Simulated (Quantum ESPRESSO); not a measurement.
# NbW (Fm-3m) in Quantum ESPRESSO: reference runs, part 2 of 3

Quantum ESPRESSO 7.5. The steps go on from the part before.

## (3) Single point, PBE (atoms moved at random, drawn with an rms of 0.05 Å)

The input, pw.in:

```
&CONTROL
  calculation = 'scf'
  prefix = 'pwscf'
  outdir = './tmp'
  pseudo_dir = './pseudo'
  tprnfor = .true.
  tstress = .true.
  disk_io = 'nowf'
/
&SYSTEM
  ibrav = 0
  nat = 2
  ntyp = 2
  ecutwfc = 55
  ecutrho = 440
  nbnd = 21
  occupations = 'smearing'
  smearing = 'fd'
  degauss = 0.00367493
/
&ELECTRONS
  conv_thr = 4d-10
  electron_maxstep = 120
  mixing_beta = 0.5
/
ATOMIC_SPECIES
Nb    92.9064 Nb.pbe-spn-kjpaw_psl.0.3.0.UPF
W    183.8400 W_pbe_v1.2.uspp.F.UPF
CELL_PARAMETERS angstrom
   0.0000000000    2.6793400000    2.6793400000
   2.6793400000    0.0000000000    2.6793400000
   2.6793400000    2.6793400000    0.0000000000
ATOMIC_POSITIONS crystal
Nb    -0.0053470000   -0.0054570000    0.0010800000
W      0.5007540000    0.5014310000    0.4983810000
K_POINTS automatic
9 9 9 0 0 0
```

Potentials or basis: SSSP 1.3 efficiency PBE.

Run with:

```console
> OMP_NUM_THREADS=1 pw.x -in pw.in > pw.out
```

pw.out:

```text
This program is part of the open-source Quantum ESPRESSO suite
     for quantum simulation of materials; please cite
         "P. Giannozzi et al., J. Phys.:Condens. Matter 21 395502 (2009);
         "P. Giannozzi et al., J. Phys.:Condens. Matter 29 465901 (2017);
         "P. Giannozzi et al., J. Chem. Phys. 152 154105 (2020);
     in publications or presentations arising from this work. More details at

     file Nb.pbe-spn-kjpaw_psl.0.3.0.UPF: wavefunction(s)  4S 4P renormalized

     G-vector sticks info
     --------------------
     sticks:   dense  smooth     PW     G-vecs:    dense   smooth      PW
     Sum        1555     769    241                40533    14331    2421

     Using Slab Decomposition

     bravais-lattice index     =            0
     lattice parameter (alat)  =       7.1605  a.u.
     unit-cell volume          =     259.6032 (a.u.)^3
     number of atoms/cell      =            2
     number of atomic types    =            2
     number of electrons       =        27.00
     number of Kohn-Sham states=           21
     kinetic-energy cutoff     =      55.0000  Ry
     charge density cutoff     =     440.0000  Ry
     scf convergence threshold =      4.0E-10
     mixing beta               =       0.5000
     number of iterations used =            8  plain     mixing
     Exchange-correlation= SLA  PW   PBE  PBE
                           (   1   4   3   4   0   0   0)

     celldm(1)=   7.160473  celldm(2)=   0.000000  celldm(3)=   0.000000
     celldm(4)=   0.000000  celldm(5)=   0.000000  celldm(6)=   0.000000

     crystal axes: (cart. coord. in units of alat)
               a(1) = (   0.000000   0.707107   0.707107 )
               a(2) = (   0.707107   0.000000   0.707107 )
               a(3) = (   0.707107   0.707107   0.000000 )

     reciprocal axes: (cart. coord. in units 2 pi/alat)
               b(1) = ( -0.707107  0.707107  0.707107 )
               b(2) = (  0.707107 -0.707107  0.707107 )
               b(3) = (  0.707107  0.707107 -0.707107 )

     PseudoPot. # 1 for Nb read from file:
     Nb.pbe-spn-kjpaw_psl.0.3.0.UPF
     Pseudo is Projector augmented-wave + core cor, Zval = 13.0
     Generated using "atomic" code by A. Dal Corso  v.5.0.99 svn rev. 10869
     Shape of augmentation charge: PSQ
     Using radial grid of 1227 points,  6 beta functions with:
                l(1) =   0
                l(2) =   0
                l(3) =   1
                l(4) =   1
                l(5) =   2
                l(6) =   2
     Q(r) pseudized with 0 coefficients

     PseudoPot. # 2 for W  read from file:
     W_pbe_v1.2.uspp.F.UPF
     Pseudo is Ultrasoft + core correction, Zval = 14.0
     Generated by new atomic code, or converted to UPF format
     Using radial grid of  923 points,  8 beta functions with:
                l(1) =   0
                l(2) =   0
                l(3) =   0
                l(4) =   1
                l(5) =   1
                l(6) =   2
                l(7) =   2
                l(8) =   3
     Q(r) pseudized with  6 coefficients,  rinner =    1.350   1.350   1.350
                                                       1.350   1.350   1.350
                                                       1.350

     atomic species   valence    mass     pseudopotential
     Nb               13.00    92.90640     Nb( 1.00)
     W                14.00   183.84000     W ( 1.00)

     No symmetry found

   Cartesian axes

     site n.     atom                  positions (alat units)
         1        Nb     tau(   1) = (  -0.0030950  -0.0030172  -0.0076396  )
         2        W      tau(   2) = (   0.7069738   0.7064951   0.7086518  )

     number of k points=   365  Fermi-Dirac smearing, width (Ry)=  0.0037

     Number of k-points >= 100: set verbosity='high' to print them.

     Dense  grid:    40533 G-vectors     FFT dimensions: (  48,  48,  48)

     Smooth grid:    14331 G-vectors     FFT dimensions: (  36,  36,  36)

     Initial potential from superposition of free atoms

     starting charge      26.8975, renormalised to      27.0000

     negative rho (up, down):  6.237E-02 0.000E+00
     Starting wfcs are   23 randomized atomic wfcs

     Self-consistent Calculation

     iteration #  1     ecut=    55.00 Ry     beta= 0.50
     Davidson diagonalization with overlap
     ethr =  1.00E-02,  avg # of iterations =  3.0

     negative rho (up, down):  6.407E-02 0.000E+00

     total energy              =    -493.10506488 Ry
     estimated scf accuracy    <       0.32246366 Ry

     iteration #  2     ecut=    55.00 Ry     beta= 0.50
     Davidson diagonalization with overlap
     ethr =  1.19E-03,  avg # of iterations =  2.2

     negative rho (up, down):  6.380E-02 0.000E+00

     total energy              =    -493.10516596 Ry
     estimated scf accuracy    <       0.84711829 Ry

     iteration #  3     ecut=    55.00 Ry     beta= 0.50
     Davidson diagonalization with overlap
     ethr =  1.19E-03,  avg # of iterations =  2.1

     negative rho (up, down):  6.513E-02 0.000E+00

     total energy              =    -493.23357480 Ry
     estimated scf accuracy    <       0.01718261 Ry

     iteration #  4     ecut=    55.00 Ry     beta= 0.50
     Davidson diagonalization with overlap
     ethr =  6.36E-05,  avg # of iterations =  2.8

     negative rho (up, down):  6.557E-02 0.000E+00

     total energy              =    -493.23598462 Ry
     estimated scf accuracy    <       0.00049502 Ry

     iteration #  5     ecut=    55.00 Ry     beta= 0.50
     Davidson diagonalization with overlap
     ethr =  1.83E-06,  avg # of iterations =  5.2

     negative rho (up, down):  6.555E-02 0.000E+00

     total energy              =    -493.23608372 Ry
     estimated scf accuracy    <       0.00014258 Ry

     iteration #  6     ecut=    55.00 Ry     beta= 0.50
     Davidson diagonalization with overlap
     ethr =  5.28E-07,  avg # of iterations =  2.0

     negative rho (up, down):  6.544E-02 0.000E+00

     total energy              =    -493.23611605 Ry
     estimated scf accuracy    <       0.00000956 Ry

     iteration #  7     ecut=    55.00 Ry     beta= 0.50
     Davidson diagonalization with overlap
     ethr =  3.54E-08,  avg # of iterations =  2.0

     negative rho (up, down):  6.536E-02 0.000E+00

     total energy              =    -493.23611790 Ry
     estimated scf accuracy    <       0.00000011 Ry

     iteration #  8     ecut=    55.00 Ry     beta= 0.50
     Davidson diagonalization with overlap
     ethr =  4.03E-10,  avg # of iterations =  4.2

     negative rho (up, down):  6.536E-02 0.000E+00

     total energy              =    -493.23611798 Ry
     estimated scf accuracy    <       0.00000004 Ry

     iteration #  9     ecut=    55.00 Ry     beta= 0.50
     Davidson diagonalization with overlap
     ethr =  1.48E-10,  avg # of iterations =  2.0

     negative rho (up, down):  6.535E-02 0.000E+00

     total energy              =    -493.23611799 Ry
     estimated scf accuracy    <       0.00000001 Ry

     iteration # 10     ecut=    55.00 Ry     beta= 0.50
     Davidson diagonalization with overlap
     ethr =  4.22E-11,  avg # of iterations =  2.0

     negative rho (up, down):  6.535E-02 0.000E+00

     End of self-consistent calculation

     Number of k-points >= 100: set verbosity='high' to print the bands.

     the Fermi energy is    17.2757 ev

!    total energy              =    -493.23611799 Ry
     estimated scf accuracy    <          1.4E-11 Ry
     smearing contrib. (-TS)   =      -0.00070910 Ry
     internal energy E=F+TS    =    -493.23540889 Ry

     The total energy is F=E-TS. E is the sum of the following terms:
     one-electron contribution =     -48.14084694 Ry
     hartree contribution      =      37.89762383 Ry
     xc contribution           =     -70.08831978 Ry
     ewald contribution        =    -204.41409469 Ry
     one-center paw contrib.   =    -208.48977131 Ry

     convergence has been achieved in  10 iterations

     negative rho (up, down):  6.535E-02 0.000E+00

     Forces acting on atoms (cartesian axes, Ry/au):

     atom    1 type  1   force =     0.00641272    0.00520820    0.01986490
     atom    2 type  2   force =    -0.00641272   -0.00520820   -0.01986490

     Total force =     0.030426     Total SCF correction =     0.000002

     Computing stress (Cartesian axis) and pressure

     negative rho (up, down):  6.535E-02 0.000E+00
          total   stress  (Ry/bohr**3)                   (kbar)     P=        0.98
   0.00000217  -0.00000026  -0.00000102            0.32       -0.04       -0.15
  -0.00000026   0.00000162  -0.00000083           -0.04        0.24       -0.12
  -0.00000102  -0.00000083   0.00001614           -0.15       -0.12        2.37

=------------------------------------------------------------------------------=
   JOB DONE.
=------------------------------------------------------------------------------=
```

Run time: 3.9 min. Hardware: 1 thread of Arm Neoverse V2, shared host; peak memory 0.51 GiB.

What came out:

```yaml
Free_energy: -6710.8193 eV
Pressure: 0.1 GPa
Largest_force: 0.553 eV/Å
Band_gap_on_the_k_mesh: none (metal or under the smearing width)
```

Forces in eV/Å, atoms in the order of the input:
```
Nb   0.165  0.134  0.511
W   -0.165 -0.134 -0.511
```

Stress tensor (GPa, compression positive):
```
 0.03  0.00 -0.01
 0.00  0.02 -0.01
-0.01 -0.01  0.24
```

## (4) Single point, PBE, 18.08 Å³/atom

Changes to pw.in since step 3:

```diff
@@ -29,8 +29,8 @@
 CELL_PARAMETERS angstrom
-   0.0000000000    2.6793400000    2.6793400000
-   2.6793400000    0.0000000000    2.6793400000
-   2.6793400000    2.6793400000    0.0000000000
+   0.0000000000    2.6246442445    2.6246442445
+   2.6246442445    0.0000000000    2.6246442445
+   2.6246442445    2.6246442445    0.0000000000
 ATOMIC_POSITIONS crystal
-Nb    -0.0053470000   -0.0054570000    0.0010800000
-W      0.5007540000    0.5014310000    0.4983810000
+Nb     0.0000000000    0.0000000000    0.0000000000
+W      0.5000000000    0.5000000000    0.5000000000
 K_POINTS automatic
```

Run with:

```console
> OMP_NUM_THREADS=1 pw.x -in pw.in > pw.out
```

It took 33 s on 1 thread of Arm Neoverse V2, shared host; peak memory 0.31 GiB.

The run converged. Its results:

- Free energy: -6710.7454 eV
- Pressure: 12.0 GPa
- Band gap on the k mesh: none (metal or under the smearing width)

## (5) Single point, PBE, 18.47 Å³/atom

Changes to pw.in since step 4:

```diff
@@ -29,5 +29,5 @@
 CELL_PARAMETERS angstrom
-   0.0000000000    2.6246442445    2.6246442445
-   2.6246442445    0.0000000000    2.6246442445
-   2.6246442445    2.6246442445    0.0000000000
+   0.0000000000    2.6431282637    2.6431282637
+   2.6431282637    0.0000000000    2.6431282637
+   2.6431282637    2.6431282637    0.0000000000
 ATOMIC_POSITIONS crystal
```

Run with:

```console
> OMP_NUM_THREADS=1 pw.x -in pw.in > pw.out
```

Run time: 33 s. Hardware: 1 thread of Arm Neoverse V2, shared host; peak memory 0.32 GiB.

The run converged. Its results:

| Property | Result |
| --- | --- |
| Free energy | -6710.7931 eV |
| Pressure | 7.6 GPa |
| Band gap on the k mesh | none (metal or under the smearing width) |

## (6) Single point, PBE, 18.85 Å³/atom

Changes to pw.in since step 5:

```diff
@@ -29,5 +29,5 @@
 CELL_PARAMETERS angstrom
-   0.0000000000    2.6431282637    2.6431282637
-   2.6431282637    0.0000000000    2.6431282637
-   2.6431282637    2.6431282637    0.0000000000
+   0.0000000000    2.6613573105    2.6613573105
+   2.6613573105    0.0000000000    2.6613573105
+   2.6613573105    2.6613573105    0.0000000000
 ATOMIC_POSITIONS crystal
```

Potentials or basis: SSSP 1.3 efficiency PBE.

Run with:

```console
> OMP_NUM_THREADS=1 pw.x -in pw.in > pw.out
```

Run time: 33 s. Hardware: 1 thread of Arm Neoverse V2, shared host; peak memory 0.32 GiB.

Results (log left out):

```yaml
Free_energy: -6710.8205 eV
Pressure: 3.6 GPa
Band_gap_on_the_k_mesh: none (metal or under the smearing width)
```

## (7) Single point, PBE, 19.23 Å³/atom

Changes to pw.in since step 6:

```diff
@@ -29,5 +29,5 @@
 CELL_PARAMETERS angstrom
-   0.0000000000    2.6613573105    2.6613573105
-   2.6613573105    0.0000000000    2.6613573105
-   2.6613573105    2.6613573105    0.0000000000
+   0.0000000000    2.6793400000    2.6793400000
+   2.6793400000    0.0000000000    2.6793400000
+   2.6793400000    2.6793400000    0.0000000000
 ATOMIC_POSITIONS crystal
```

Run with:

```console
> OMP_NUM_THREADS=1 pw.x -in pw.in > pw.out
```

Wall time 34 s (1 thread of Arm Neoverse V2, shared host); peak memory 0.33 GiB.

Results (log left out):

```yaml
Free_energy: -6710.8297 eV
Pressure: 0.0 GPa
Band_gap_on_the_k_mesh: none (metal or under the smearing width)
```

## (8) Single point, PBE, 19.62 Å³/atom

Changes to pw.in since step 7:

```diff
@@ -29,5 +29,5 @@
 CELL_PARAMETERS angstrom
-   0.0000000000    2.6793400000    2.6793400000
-   2.6793400000    0.0000000000    2.6793400000
-   2.6793400000    2.6793400000    0.0000000000
+   0.0000000000    2.6970844906    2.6970844906
+   2.6970844906    0.0000000000    2.6970844906
+   2.6970844906    2.6970844906    0.0000000000
 ATOMIC_POSITIONS crystal
```

Run with:

```console
> OMP_NUM_THREADS=1 pw.x -in pw.in > pw.out
```

Run time: 34 s. Hardware: 1 thread of Arm Neoverse V2, shared host; peak memory 0.33 GiB.

The run converged. Its results:

| Item | Value |
| --- | --- |
| Free energy | -6710.8224 eV |
| Pressure | -3.3 GPa |
| Band gap on the k mesh | none (metal or under the smearing width) |

## (9) Single point, PBE, 20.00 Å³/atom

Changes to pw.in since step 8:

```diff
@@ -29,5 +29,5 @@
 CELL_PARAMETERS angstrom
-   0.0000000000    2.6970844906    2.6970844906
-   2.6970844906    0.0000000000    2.6970844906
-   2.6970844906    2.6970844906    0.0000000000
+   0.0000000000    2.7145985170    2.7145985170
+   2.7145985170    0.0000000000    2.7145985170
+   2.7145985170    2.7145985170    0.0000000000
 ATOMIC_POSITIONS crystal
```

Potentials or basis: SSSP 1.3 efficiency PBE.

Run with:

```console
> OMP_NUM_THREADS=1 pw.x -in pw.in > pw.out
```

It took 34 s on 1 thread of Arm Neoverse V2, shared host; peak memory 0.34 GiB.

It converged, with:

| Item | Value |
| --- | --- |
| Free energy | -6710.8002 eV |
| Pressure | -6.2 GPa |
| Band gap on the k mesh | none (metal or under the smearing width) |

[end of part 2 of 3]
